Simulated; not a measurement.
# ThIr2 (MgCu2 type): zero-pressure volume and bulk modulus with rPW86-PBE + rVV10

Aim: take the cell of ThIr2 (MgCu2 type) to zero pressure with rPW86-PBE + rVV10, then fit an equation of state.

Computed with an electronic-structure code (DFT rPW86-PBE + rVV10, scalar-relativistic, plane waves, PAW, unless a step's input says otherwise).

15 further runs of the same task are left out: 1 that didn't finish, 14 set aside as unsound or not needed.

## (1) The system as given

It takes space group Fd-3m (No. 227, cubic). The conventional cell has a = 7.642 Å, b = 7.642 Å, c = 7.642 Å, α = 90.00°, β = 90.00°, γ = 90.00°. Th (site symmetry -43m) has 12 Ir at 3.17 Å and 4 Th at 3.31 Å as nearest neighbours. Ir (site symmetry -3m) is surrounded by 6 Ir at 2.70 Å.

As a file:

```xyz
6
Lattice="0.0000 3.8210 3.8210 3.8210 0.0000 3.8210 3.8210 3.8210 0.0000" Properties=species:S:1:pos:R:3 pbc="T T T"
Th    5.7315    5.7315    5.7315
Th    3.8210    3.8210    3.8210
Ir    0.9553    0.9553    0.9553
Ir    0.9553    2.8658    2.8658
Ir    2.8658    0.9553    2.8658
Ir    2.8658    2.8658    0.9553
```

At PBE, an earlier run found 5.60 GPa for this cell of 18.596 Å³/atom (6×6×6 mesh), no gap. The cell is compressed at this level.

## (2) At the given cell

Contents of input.yaml:

```yaml
crystal:
  lattice:
    - [0.0, 3.8210009895, 3.8210009895]
    - [3.8210009895, 0.0, 3.8210009895]
    - [3.8210009895, 3.8210009895, 0.0]
  atoms:
    - { symbol: Th, position: [0.75, 0.75, 0.75] }
    - { symbol: Th, position: [0.5, 0.5, 0.5] }
    - { symbol: Ir, position: [0.125, 0.125, 0.125] }
    - { symbol: Ir, position: [0.625, 0.125, 0.125] }
    - { symbol: Ir, position: [0.125, 0.625, 0.125] }
    - { symbol: Ir, position: [0.125, 0.125, 0.625] }
basis:
  ecutwfc: 420
  ecutrho_ratio: 4
kpoints:
  mp_grid: { grid: [6, 6, 6] }
hamiltonian:
  xc: { exchange: rpw86, correlation: pbe }
  dispersion: rvv10
scf:
  occupations: { method: gaussian, width: 0.05 }
output:
  forces: true
  stress: true
  eigenvalues: true
```

Command:

```bash
dft run input.yaml --threads 8 --pin off --max-ram 12288MiB --backend cpu --events-out ev --progress --plain --runs-dir out
```

Log, cut to the lines that bear on the results:

```text
Warning: RAYON_NUM_THREADS=8 ignored (pool sized by the plan → 8); use --threads N
[...]
Pseudopotentials: kind: paw
Pseudopotential: Th, paw, valence charge 12, recommended cutoff 420 eV (normal), Th.paw
Pseudopotential: Ir, paw, valence charge 17, recommended cutoff 420 eV (normal), Ir.paw
Functional definition: unnamed
[...]
Crystal: 6 atoms, lattice volume = 111.574 Å³
Basis set: ecut = 420 eV, 2133 PW (Γ), exchange–correlation on 80×80×80 points (8 copies of the dense FFT grid, shifted against one another)
Bands: 56, of which v1, the nominal top of the filled ones, is band 46 counted from 1 (45 counted from 0)
Symmetry: 48 space group operations
Space group: Fd-3m (ITA 227), of the structure as read, at distance tolerance 4.8e-5 Å
k-points: 16 of 216
[...]
rVV10 density: all electrons in the spheres
[...]
SCF iter   1: F=—  HF=-74667.784718 eV  |F-HF|=—  |Δ(HF+E_count)|=         —  Δρ=1.12e-2  dr2=2.00e-1  ethr=1.77e-3  ⟨swp⟩=7.0  Hψ=3218  notcnv=0  defer=4
[...]
SCF iter   7: F=-74667.759516 eV  HF=-74667.759516 eV  |F-HF|=1.58e-8  |Δ(HF+E_count)|=   2.76e-8  Δρ=3.37e-6  dr2=2.06e-8  ethr=1.09e-10  ⟨swp⟩=10.1  Hψ=3582  notcnv=0
[...]
SCF converged after 7 iterations
Free energy (F): -74667.759516 eV
[...]
E sigma→0 (E₀):  -74667.752993 eV
Entropy (-TS):   -0.013046 eV (-2.174 meV/atom)
Fermi energy:    22.233517 eV
[...]
--- Forces (eV/Å), atoms counted from 1 ---
  atom   1  Th     0.00000000    -0.00000000    -0.00000000
  atom   2  Th     0.00000000    -0.00000000     0.00000000
  atom   3  Ir     0.00000000    -0.00000000     0.00000000
  atom   4  Ir     0.00000000    -0.00000000     0.00000000
  atom   5  Ir     0.00000000    -0.00000000     0.00000000
  atom   6  Ir     0.00000000    -0.00000000    -0.00000000
[...]
--- Stress (GPa, compression-positive) ---
       12.415531       0.000000       0.000000
        0.000000      12.415531       0.000000
        0.000000       0.000000      12.415531
  P = ⅓ Tr σ = 12.4155 GPa (124.155 kbar)
--- Band table (eV; the first three rows and the last of 16) ---
[...]
```

Run time: 1.4 s. Hardware: 8 threads of Arm Neoverse V1, shared host; peak memory 0.69 GiB.

In short: volume 18.596 Å³/atom, pressure 12.42 GPa, a metal on this mesh.

## (3) Stepping to 20.135 Å³/atom

input.yaml: that of step 2 with these lines changed.

```diff
@@ -2,5 +2,5 @@
   lattice:
-    - [0.0, 3.8210009895, 3.8210009895]
-    - [3.8210009895, 0.0, 3.8210009895]
-    - [3.8210009895, 3.8210009895, 0.0]
+    - [0.0, 3.9236408691, 3.9236408691]
+    - [3.9236408691, 0.0, 3.9236408691]
+    - [3.9236408691, 3.9236408691, 0.0]
   atoms:
```

Command:

```bash
dft run input.yaml --threads 8 --pin off --max-ram 12288MiB --backend cpu --events-out ev --progress --plain --runs-dir out
```

Log, cut to the lines that bear on the results:

```text
Warning: RAYON_NUM_THREADS=8 ignored (pool sized by the plan → 8); use --threads N
[...]
Pseudopotentials: kind: paw
Pseudopotential: Th, paw, valence charge 12, recommended cutoff 420 eV (normal), Th.paw
Pseudopotential: Ir, paw, valence charge 17, recommended cutoff 420 eV (normal), Ir.paw
Functional definition: unnamed
[...]
Crystal: 6 atoms, lattice volume = 120.809 Å³
Basis set: ecut = 420 eV, 2397 PW (Γ), exchange–correlation on 80×80×80 points (8 copies of the dense FFT grid, shifted against one another)
Bands: 56, of which v1, the nominal top of the filled ones, is band 46 counted from 1 (45 counted from 0)
Symmetry: 48 space group operations
Space group: Fd-3m (ITA 227), of the structure as read, at distance tolerance 4.9e-5 Å
k-points: 16 of 216
[...]
rVV10 density: all electrons in the spheres
[...]
SCF iter   1: F=—  HF=-74667.981368 eV  |F-HF|=—  |Δ(HF+E_count)|=         —  Δρ=1.06e-2  dr2=1.77e-1  ethr=1.77e-3  ⟨swp⟩=7.2  Hψ=3260  notcnv=0  defer=4
[...]
SCF iter   8: F=-74667.957422 eV  HF=-74667.957422 eV  |F-HF|=2.33e-10  |Δ(HF+E_count)|=  5.82e-10  Δρ=6.10e-7  dr2=4.82e-10  ethr=1.17e-11  ⟨swp⟩=2.0  Hψ=2328  notcnv=0
[...]
SCF converged after 8 iterations
Free energy (F): -74667.957422 eV
[...]
E sigma→0 (E₀):  -74667.951506 eV
Entropy (-TS):   -0.011832 eV (-1.972 meV/atom)
Fermi energy:    20.278543 eV
[...]
--- Forces (eV/Å), atoms counted from 1 ---
  atom   1  Th    -0.00000000     0.00000000     0.00000000
  atom   2  Th     0.00000000    -0.00000000    -0.00000000
  atom   3  Ir     0.00000000    -0.00000000     0.00000000
  atom   4  Ir     0.00000000    -0.00000000     0.00000000
  atom   5  Ir     0.00000000     0.00000000     0.00000000
  atom   6  Ir     0.00000000    -0.00000000    -0.00000000
[...]
--- Stress (GPa, compression-positive) ---
       -4.339594       0.000000       0.000000
        0.000000      -4.339594      -0.000000
        0.000000      -0.000000      -4.339594
  P = ⅓ Tr σ = -4.3396 GPa (-43.396 kbar)
--- Band table (eV; the first three rows and the last of 16) ---
[...]
```

Wall time 1.7 s (8 threads of Arm Neoverse V1, shared host); peak memory 0.71 GiB.

Read off: volume 20.135 Å³/atom, pressure -4.34 GPa, metallic.

## (4) Stepping to 19.668 Å³/atom

input.yaml: that of step 3 with these lines changed.

```diff
@@ -2,5 +2,5 @@
   lattice:
-    - [0.0, 3.9236408691, 3.9236408691]
-    - [3.9236408691, 0.0, 3.9236408691]
-    - [3.9236408691, 3.9236408691, 0.0]
+    - [0.0, 3.8930536664, 3.8930536664]
+    - [3.8930536664, 0.0, 3.8930536664]
+    - [3.8930536664, 3.8930536664, 0.0]
   atoms:
```

Command:

```bash
dft run input.yaml --threads 8 --pin off --max-ram 12288MiB --backend cpu --events-out ev --progress --plain --runs-dir out
```

Log, cut to the lines that bear on the results:

```text
Warning: RAYON_NUM_THREADS=8 ignored (pool sized by the plan → 8); use --threads N
[...]
Pseudopotentials: kind: paw
Pseudopotential: Th, paw, valence charge 12, recommended cutoff 420 eV (normal), Th.paw
Pseudopotential: Ir, paw, valence charge 17, recommended cutoff 420 eV (normal), Ir.paw
Functional definition: unnamed
[...]
Crystal: 6 atoms, lattice volume = 118.005 Å³
Basis set: ecut = 420 eV, 2277 PW (Γ), exchange–correlation on 80×80×80 points (8 copies of the dense FFT grid, shifted against one another)
Bands: 56, of which v1, the nominal top of the filled ones, is band 46 counted from 1 (45 counted from 0)
Symmetry: 48 space group operations
Space group: Fd-3m (ITA 227), of the structure as read, at distance tolerance 4.9e-5 Å
k-points: 16 of 216
[...]
rVV10 density: all electrons in the spheres
[...]
SCF iter   1: F=—  HF=-74668.020892 eV  |F-HF|=—  |Δ(HF+E_count)|=         —  Δρ=1.08e-2  dr2=1.82e-1  ethr=1.77e-3  ⟨swp⟩=7.2  Hψ=3238  notcnv=0  defer=5
[...]
SCF iter   7: F=-74667.996193 eV  HF=-74667.996193 eV  |F-HF|=2.47e-10  |Δ(HF+E_count)|=   3.26e-7  Δρ=2.24e-6  dr2=4.84e-9  ethr=1.09e-10  ⟨swp⟩=10.2  Hψ=4271  notcnv=0
[...]
SCF converged after 7 iterations
Free energy (F): -74667.996193 eV
[...]
E sigma→0 (E₀):  -74667.990318 eV
Entropy (-TS):   -0.011751 eV (-1.959 meV/atom)
Fermi energy:    20.840882 eV
[...]
--- Forces (eV/Å), atoms counted from 1 ---
  atom   1  Th    -0.00000000     0.00000000     0.00000000
  atom   2  Th     0.00000000    -0.00000000     0.00000000
  atom   3  Ir     0.00000000    -0.00000000    -0.00000000
  atom   4  Ir     0.00000000    -0.00000000    -0.00000000
  atom   5  Ir     0.00000000    -0.00000000     0.00000000
  atom   6  Ir     0.00000000    -0.00000000     0.00000000
[...]
--- Stress (GPa, compression-positive) ---
       -0.001084      -0.000000      -0.000000
       -0.000000      -0.001084       0.000000
       -0.000000      -0.000000      -0.001084
  P = ⅓ Tr σ = -0.0011 GPa (-0.011 kbar)
--- Band table (eV; the first three rows and the last of 16) ---
[...]
```

It took 1.5 s on 8 threads of Arm Neoverse V1, shared host; peak memory 0.7 GiB.

Read off: volume 19.668 Å³/atom, pressure 0.00 GPa, a metal on this mesh.

## (5) Volume × 0.98 of the new zero

input.yaml: that of step 4 with these lines changed.

```diff
@@ -2,5 +2,5 @@
   lattice:
-    - [0.0, 3.8930536664, 3.8930536664]
-    - [3.8930536664, 0.0, 3.8930536664]
-    - [3.8930536664, 3.8930536664, 0.0]
+    - [0.0, 3.8669250022, 3.8669250022]
+    - [3.8669250022, 0.0, 3.8669250022]
+    - [3.8669250022, 3.8669250022, 0.0]
   atoms:
```

Command:

```bash
dft run input.yaml --threads 8 --pin off --max-ram 12288MiB --backend cpu --events-out ev --progress --plain --runs-dir out
```

Log, cut to the lines that bear on the results:

```text
Warning: RAYON_NUM_THREADS=8 ignored (pool sized by the plan → 8); use --threads N
[...]
Pseudopotentials: kind: paw
Pseudopotential: Th, paw, valence charge 12, recommended cutoff 420 eV (normal), Th.paw
Pseudopotential: Ir, paw, valence charge 17, recommended cutoff 420 eV (normal), Ir.paw
Functional definition: unnamed
[...]
Crystal: 6 atoms, lattice volume = 115.645 Å³
Basis set: ecut = 420 eV, 2229 PW (Γ), exchange–correlation on 80×80×80 points (8 copies of the dense FFT grid, shifted against one another)
Bands: 56, of which v1, the nominal top of the filled ones, is band 46 counted from 1 (45 counted from 0)
Symmetry: 48 space group operations
Space group: Fd-3m (ITA 227), of the structure as read, at distance tolerance 4.9e-5 Å
k-points: 16 of 216
[...]
rVV10 density: all electrons in the spheres
[...]
SCF iter   1: F=—  HF=-74667.990435 eV  |F-HF|=—  |Δ(HF+E_count)|=         —  Δρ=1.08e-2  dr2=1.83e-1  ethr=1.77e-3  ⟨swp⟩=6.9  Hψ=3218  notcnv=0  defer=4
[...]
SCF iter   8: F=-74667.966373 eV  HF=-74667.966373 eV  |F-HF|=1.16e-9  |Δ(HF+E_count)|=   2.30e-9  Δρ=1.02e-6  dr2=1.54e-9  ethr=2.65e-11  ⟨swp⟩=2.0  Hψ=2469  notcnv=0
[...]
SCF converged after 8 iterations
Free energy (F): -74667.966373 eV
[...]
E sigma→0 (E₀):  -74667.960338 eV
Entropy (-TS):   -0.012071 eV (-2.012 meV/atom)
Fermi energy:    21.334651 eV
[...]
--- Forces (eV/Å), atoms counted from 1 ---
  atom   1  Th    -0.00000000    -0.00000000    -0.00000000
  atom   2  Th     0.00000000    -0.00000000    -0.00000000
  atom   3  Ir     0.00000000    -0.00000000    -0.00000000
  atom   4  Ir     0.00000000     0.00000000    -0.00000000
  atom   5  Ir     0.00000000    -0.00000000    -0.00000000
  atom   6  Ir     0.00000000    -0.00000000    -0.00000000
[...]
--- Stress (GPa, compression-positive) ---
        4.127214       0.000000      -0.000000
       -0.000000       4.127214       0.000000
        0.000000      -0.000000       4.127214
  P = ⅓ Tr σ = 4.1272 GPa (41.272 kbar)
--- Band table (eV; the first three rows and the last of 16) ---
[...]
```

Run time: 1.7 s. Hardware: 8 threads of Arm Neoverse V1, shared host; peak memory 0.7 GiB.

This gives: volume 19.274 Å³/atom, pressure 4.13 GPa, a metal on this mesh.

## (6) Volume × 1.02 of the new zero

input.yaml: that of step 5 with these lines changed.

```diff
@@ -2,5 +2,5 @@
   lattice:
-    - [0.0, 3.8669250022, 3.8669250022]
-    - [3.8669250022, 0.0, 3.8669250022]
-    - [3.8669250022, 3.8669250022, 0.0]
+    - [0.0, 3.9188362301, 3.9188362301]
+    - [3.9188362301, 0.0, 3.9188362301]
+    - [3.9188362301, 3.9188362301, 0.0]
   atoms:
```

Command:

```bash
dft run input.yaml --threads 8 --pin off --max-ram 12288MiB --backend cpu --events-out ev --progress --plain --runs-dir out
```

Log, cut to the lines that bear on the results:

```text
Warning: RAYON_NUM_THREADS=8 ignored (pool sized by the plan → 8); use --threads N
[...]
Pseudopotentials: kind: paw
Pseudopotential: Th, paw, valence charge 12, recommended cutoff 420 eV (normal), Th.paw
Pseudopotential: Ir, paw, valence charge 17, recommended cutoff 420 eV (normal), Ir.paw
Functional definition: unnamed
[...]
Crystal: 6 atoms, lattice volume = 120.365 Å³
Basis set: ecut = 420 eV, 2397 PW (Γ), exchange–correlation on 80×80×80 points (8 copies of the dense FFT grid, shifted against one another)
Bands: 56, of which v1, the nominal top of the filled ones, is band 46 counted from 1 (45 counted from 0)
Symmetry: 48 space group operations
Space group: Fd-3m (ITA 227), of the structure as read, at distance tolerance 4.9e-5 Å
k-points: 16 of 216
[...]
rVV10 density: all electrons in the spheres
[...]
SCF iter   1: F=—  HF=-74667.992566 eV  |F-HF|=—  |Δ(HF+E_count)|=         —  Δρ=1.07e-2  dr2=1.78e-1  ethr=1.77e-3  ⟨swp⟩=7.1  Hψ=3270  notcnv=0  defer=4
[...]
SCF iter   8: F=-74667.968471 eV  HF=-74667.968471 eV  |F-HF|=8.73e-11  |Δ(HF+E_count)|=   1.08e-9  Δρ=5.05e-7  dr2=2.96e-10  ethr=6.43e-12  ⟨swp⟩=2.0  Hψ=2326  notcnv=0
[...]
SCF converged after 8 iterations
Free energy (F): -74667.968471 eV
[...]
E sigma→0 (E₀):  -74667.962578 eV
Entropy (-TS):   -0.011786 eV (-1.964 meV/atom)
Fermi energy:    20.365775 eV
[...]
--- Forces (eV/Å), atoms counted from 1 ---
  atom   1  Th     0.00000000     0.00000000     0.00000000
  atom   2  Th     0.00000000     0.00000000    -0.00000000
  atom   3  Ir     0.00000000    -0.00000000     0.00000000
  atom   4  Ir     0.00000000     0.00000000    -0.00000000
  atom   5  Ir     0.00000000     0.00000000    -0.00000000
  atom   6  Ir     0.00000000    -0.00000000     0.00000000
[...]
--- Stress (GPa, compression-positive) ---
       -3.690771      -0.000000       0.000000
       -0.000000      -3.690771       0.000000
        0.000000       0.000000      -3.690771
  P = ⅓ Tr σ = -3.6908 GPa (-36.908 kbar)
--- Band table (eV; the first three rows and the last of 16) ---
[...]
```

Run time: 1.7 s. Hardware: 8 threads of Arm Neoverse V1, shared host; peak memory 0.72 GiB.

Read off: volume 20.061 Å³/atom, pressure -3.69 GPa, a metal on this mesh.

## (7) Volume × 0.96 of the new zero

input.yaml: that of step 6 with these lines changed.

```diff
@@ -2,5 +2,5 @@
   lattice:
-    - [0.0, 3.9188362301, 3.9188362301]
-    - [3.9188362301, 0.0, 3.9188362301]
-    - [3.9188362301, 3.9188362301, 0.0]
+    - [0.0, 3.8404383832, 3.8404383832]
+    - [3.8404383832, 0.0, 3.8404383832]
+    - [3.8404383832, 3.8404383832, 0.0]
   atoms:
```

Command:

```bash
dft run input.yaml --threads 8 --pin off --max-ram 12288MiB --backend cpu --events-out ev --progress --plain --runs-dir out
```

Log, cut to the lines that bear on the results:

```text
Warning: RAYON_NUM_THREADS=8 ignored (pool sized by the plan → 8); use --threads N
[...]
Pseudopotentials: kind: paw
Pseudopotential: Th, paw, valence charge 12, recommended cutoff 420 eV (normal), Th.paw
Pseudopotential: Ir, paw, valence charge 17, recommended cutoff 420 eV (normal), Ir.paw
Functional definition: unnamed
[...]
Crystal: 6 atoms, lattice volume = 113.285 Å³
Basis set: ecut = 420 eV, 2229 PW (Γ), exchange–correlation on 80×80×80 points (8 copies of the dense FFT grid, shifted against one another)
Bands: 56, of which v1, the nominal top of the filled ones, is band 46 counted from 1 (45 counted from 0)
Symmetry: 48 space group operations
Space group: Fd-3m (ITA 227), of the structure as read, at distance tolerance 4.8e-5 Å
k-points: 16 of 216
[...]
rVV10 density: all electrons in the spheres
[...]
SCF iter   1: F=—  HF=-74667.895984 eV  |F-HF|=—  |Δ(HF+E_count)|=         —  Δρ=1.09e-2  dr2=1.86e-1  ethr=1.77e-3  ⟨swp⟩=6.9  Hψ=3219  notcnv=0  defer=7
[...]
SCF iter   8: F=-74667.872200 eV  HF=-74667.872200 eV  |F-HF|=1.25e-9  |Δ(HF+E_count)|=   2.75e-9  Δρ=1.08e-6  dr2=1.67e-9  ethr=2.91e-11  ⟨swp⟩=2.0  Hψ=2525  notcnv=0
[...]
SCF converged after 8 iterations
Free energy (F): -74667.872200 eV
[...]
E sigma→0 (E₀):  -74667.865887 eV
Entropy (-TS):   -0.012625 eV (-2.104 meV/atom)
Fermi energy:    21.848136 eV
[...]
--- Forces (eV/Å), atoms counted from 1 ---
  atom   1  Th     0.00000000     0.00000000     0.00000000
  atom   2  Th     0.00000000     0.00000000     0.00000000
  atom   3  Ir     0.00000000     0.00000000    -0.00000000
  atom   4  Ir     0.00000000    -0.00000000    -0.00000000
  atom   5  Ir     0.00000000    -0.00000000     0.00000000
  atom   6  Ir     0.00000000     0.00000000     0.00000000
[...]
--- Stress (GPa, compression-positive) ---
        8.739920       0.000000       0.000000
        0.000000       8.739920      -0.000000
        0.000000      -0.000000       8.739920
  P = ⅓ Tr σ = 8.7399 GPa (87.399 kbar)
--- Band table (eV; the first three rows and the last of 16) ---
[...]
```

Run time: 1.7 s. Hardware: 8 threads of Arm Neoverse V1, shared host; peak memory 0.69 GiB.

Read off: volume 18.881 Å³/atom, pressure 8.74 GPa, no gap.

## (8) Volume × 1.04 of the new zero

input.yaml: that of step 7 with these lines changed.

```diff
@@ -2,5 +2,5 @@
   lattice:
-    - [0.0, 3.8404383832, 3.8404383832]
-    - [3.8404383832, 0.0, 3.8404383832]
-    - [3.8404383832, 3.8404383832, 0.0]
+    - [0.0, 3.9442839317, 3.9442839317]
+    - [3.9442839317, 0.0, 3.9442839317]
+    - [3.9442839317, 3.9442839317, 0.0]
   atoms:
```

Command:

```bash
dft run input.yaml --threads 8 --pin off --max-ram 12288MiB --backend cpu --events-out ev --progress --plain --runs-dir out
```

Log, cut to the lines that bear on the results:

```text
Warning: RAYON_NUM_THREADS=8 ignored (pool sized by the plan → 8); use --threads N
[...]
Pseudopotentials: kind: paw
Pseudopotential: Th, paw, valence charge 12, recommended cutoff 420 eV (normal), Th.paw
Pseudopotential: Ir, paw, valence charge 17, recommended cutoff 420 eV (normal), Ir.paw
Functional definition: unnamed
[...]
Crystal: 6 atoms, lattice volume = 122.725 Å³
Basis set: ecut = 420 eV, 2421 PW (Γ), exchange–correlation on 80×80×80 points (8 copies of the dense FFT grid, shifted against one another)
Bands: 56, of which v1, the nominal top of the filled ones, is band 46 counted from 1 (45 counted from 0)
Symmetry: 48 space group operations
Space group: Fd-3m (ITA 227), of the structure as read, at distance tolerance 5.0e-5 Å
k-points: 16 of 216
[...]
rVV10 density: all electrons in the spheres
[...]
SCF iter   1: F=—  HF=-74667.912752 eV  |F-HF|=—  |Δ(HF+E_count)|=         —  Δρ=1.06e-2  dr2=1.73e-1  ethr=1.77e-3  ⟨swp⟩=7.4  Hψ=3261  notcnv=0  defer=3
[...]
SCF iter   7: F=-74667.889372 eV  HF=-74667.889372 eV  |F-HF|=1.04e-8  |Δ(HF+E_count)|=   2.02e-8  Δρ=2.58e-6  dr2=1.41e-8  ethr=1.09e-10  ⟨swp⟩=10.6  Hψ=3663  notcnv=0
[...]
SCF converged after 7 iterations
Free energy (F): -74667.889372 eV
[...]
E sigma→0 (E₀):  -74667.883298 eV
Entropy (-TS):   -0.012148 eV (-2.025 meV/atom)
Fermi energy:    19.908267 eV
[...]
--- Forces (eV/Å), atoms counted from 1 ---
  atom   1  Th     0.00000000    -0.00000000     0.00000000
  atom   2  Th    -0.00000000     0.00000000     0.00000000
  atom   3  Ir     0.00000000    -0.00000000     0.00000000
  atom   4  Ir     0.00000000     0.00000000    -0.00000000
  atom   5  Ir     0.00000000    -0.00000000    -0.00000000
  atom   6  Ir     0.00000000    -0.00000000    -0.00000000
[...]
--- Stress (GPa, compression-positive) ---
       -6.984780      -0.000000      -0.000000
       -0.000000      -6.984780      -0.000000
        0.000000       0.000000      -6.984780
  P = ⅓ Tr σ = -6.9848 GPa (-69.848 kbar)
--- Band table (eV; the first three rows and the last of 16) ---
[...]
```

Run time: 1.5 s. Hardware: 8 threads of Arm Neoverse V1, shared host; peak memory 0.71 GiB.

This gives: volume 20.454 Å³/atom, pressure -6.98 GPa, metallic.

## (9) Energy and pressure against volume

Energies have the smearing extrapolated to zero and count from the lowest point.

```
volume (Å³/atom)  energy (meV/atom)  pressure (GPa)
          18.881              20.74            8.74
          19.274               5.00            4.13
          19.668               0.00            0.00
          20.061               4.62           -3.69
          20.454              17.84           -6.98
```

volume (Å³/atom), energy (meV/atom) and a bar:
```
    18.88       20.7 ##############################
    19.27        5.0 #######
    19.67        0.0 
    20.06        4.6 #######
    20.45       17.8 ##########################
```

## (10) Results

| quantity | value |
| --- | --- |
| V0 | 19.668 Å³/atom |
| B0 | 196 GPa |
| gap on the mesh | none (metal) |
| time in all | 11 s |

What this shows: rPW86-PBE + rVV10 puts the minimum at 19.67 Å³/atom, +5.8 % from the cell given, which stood at 5.6 GPa under PBE, with a bulk modulus of 196 GPa. The PAW datasets were made for PBE. Spin–orbit coupling is left out, though the cell holds Th; in elements this heavy it can shift levels and gaps by tenths of an eV.
